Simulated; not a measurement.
The calculation used DFT PBE, scalar-relativistic, plane waves, PAW. Cutoff 420 eV, Γ-centred 12×12×12 mesh (10-atom cell), Gaussian smearing of 0.02 eV, no spin polarisation.

Formation energies are uncorrected and refer to the elements' standard structures at the same level (N₂ as a molecule).

Question: Propose a candidate for a tetragonal semiconductor made of Al, N and Sc, with a gap near 0.7 eV, a formation energy near −1.33 eV/atom and a density near 4.07 g/cm³, in a cell of 10 atoms.

Answer: Sc₂Al₃N₅, space group I4/mmm (No. 139). Sc has 6 N at 2.15–2.18 Å, 8 Al at 3.03–3.06 Å and 4 Sc at 3.04 Å; Al on a site of symmetry 4/mmm is surrounded by 6 N at 2.15–2.16 Å, 4 Al at 3.04 Å and 8 Sc at 3.06 Å; around Al on a site of symmetry 4mm lie 1 N at 1.96 Å, 5 N at 2.14–2.15 Å, 8 Al at 2.94–3.04 Å and 4 Sc at 3.03 Å; around N on a site of symmetry 4mm lie 2 Al at 2.14–2.16 Å and 4 Sc at 2.15 Å; 2 more sites not described.

```cif
data_structure
_symmetry_space_group_name_H-M 'P 1'
_symmetry_Int_Tables_number 1
_cell_length_a 10.8313
_cell_length_b 10.8313
_cell_length_c 10.8313
_cell_angle_alpha 163.842
_cell_angle_beta 163.842
_cell_angle_gamma 22.927
_cell_volume 98.38
loop_
_atom_site_label
_atom_site_type_symbol
_atom_site_fract_x
_atom_site_fract_y
_atom_site_fract_z
_atom_site_occupancy
Sc1 Sc 0.60261 0.60261 0.00000 1
Sc2 Sc 0.39739 0.39739 0.00000 1
Al1 Al 0.00000 0.00000 0.00000 1
Al2 Al 0.20274 0.20274 0.00000 1
Al3 Al 0.79726 0.79726 0.00000 1
N1 N 0.10188 0.10188 0.00000 1
N2 N 0.70503 0.70503 0.00000 1
N3 N 0.29497 0.29497 0.00000 1
N4 N 0.89812 0.89812 0.00000 1
N5 N 0.50000 0.50000 0.00000 1
```

- Volume per atom: 9.84 Å³
- Density: 4.07 g/cm³
- Formation energy: −1.330 eV/atom
- Gap on the 12×12×12 mesh of the 10-atom cell: 0.74 eV

It was reached by relaxing an invented guess, and it needn't be the stable form of this composition. Other answers may fit too; this one was computed.

Kohn–Sham gaps at this level usually fall short of measured ones. Symmetry constrained the relaxation, so the result can be a saddle point.

Wall times with 10 atoms in the input, where recorded: PBE single point, 16 s; PBE cell relaxation (2 runs), 63 s to 2.4 min each. They ran on 4 threads of Intel Xeon at 2.5 GHz (Skylake/Cascade Lake). Launch command: `dft run input.yaml --threads 4 --pin off --max-ram 8192MiB --backend cpu --events-out ev --progress --plain --runs-dir out`. This isn't a like-for-like benchmark. The hosts were shared with other jobs. The program was a development build.
